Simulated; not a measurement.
Computed with DFT PBE, scalar-relativistic, plane waves, PAW. Settings: cutoff 420 eV, Γ-centred meshes spaced at most about 0.3 Å⁻¹, and about 0.25 Å⁻¹ or finer for metals (2π included), Gaussian smearing. No spin polarisation.

Each guess is relaxed in cell and atoms at zero pressure, on a coarse mesh first where it starts far from rest and then on a converged one. The steps can't lower the symmetry of the start, but it can rise. Energies are static (0 K, no zero-point motion).

Two unrelaxed guesses for BaGeP4:

A.

Space group Cmmm (No. 65). a = 5.895 Å, b = 9.906 Å, c = 4.721 Å, α = 90.00°, β = 90.00°, γ = 90.00°
```json
{"atom": "Ba", "site": "2b", "symmetry": "mmm", "x": "0.5000", "y": "0.0000", "z": "0.0000"}
{"atom": "Ge", "site": "2d", "symmetry": "mmm", "x": "0.0000", "y": "0.0000", "z": "0.5000"}
{"atom": "P", "site": "4i", "symmetry": "m2m", "x": "0.5000", "y": "0.3318", "z": "0.0000"}
{"atom": "P", "site": "4f", "symmetry": "..2/m", "x": "0.2500", "y": "0.2500", "z": "0.5000"}
```

B.

Space group F-43m (No. 216). a = 8.047 Å, b = 8.047 Å, c = 8.047 Å, α = 90.00°, β = 90.00°, γ = 90.00°
```
atom  site  symmetry       x       y       z
  Ba    4a      -43m  0.0000  0.0000  0.0000
  Ge    4d      -43m  0.2500  0.2500  0.7500
   P   16e       .3m  0.3760  0.1240  0.1240
```

Task: Which guess leads to the lower structure, and by how much?

Result: A ends lower, by 98 meV/atom. A: Cmmm at 23.0 Å³/atom → Cmmm at 20.4 Å³/atom; B: F-43m at 21.7 Å³/atom → F-43m at 21.7 Å³/atom. Counting Ge or P atoms around Ba (for each partner element, those within 1.25 times its shortest distance or 1.15 times the sum of covalent radii, where it is the nearest in units of that sum or under 1.3), the end of A has Ba 18 and the end of B has Ba 16. The end of B holds P–P units of three or more atoms (shortest 2.31 Å); in the end of A the shortest P–P distance is 2.52 Å, near bonding range too. End of A. Conventional cell: a = 6.579 Å, b = 10.273 Å, c = 3.624 Å. Ba is surrounded by 2 P at 3.17 Å, 8 P at 3.55 Å, 2 Ba at 3.62 Å, 4 Ge at 3.76 Å and 4 P at 3.83 Å; around Ge lie 4 P at 2.67 Å and 4 P at 3.05 Å; P on a site of symmetry m2m is surrounded by 4 P at 2.52 Å, 2 Ge at 2.67 Å and 1 Ba at 3.17 Å; 1 more site not described. End of B. Conventional cell: a = 8.052 Å. Around Ba lie 12 P at 3.41 Å and 4 Ge at 3.49 Å; around Ge lie 12 P at 3.30 Å and 4 Ba at 3.49 Å; P is surrounded by 3 P at 2.31 Å, 3 Ge at 3.30 Å, 3 P at 3.38 Å and 3 Ba at 3.41 Å.

Ends held by symmetry can be saddle points.
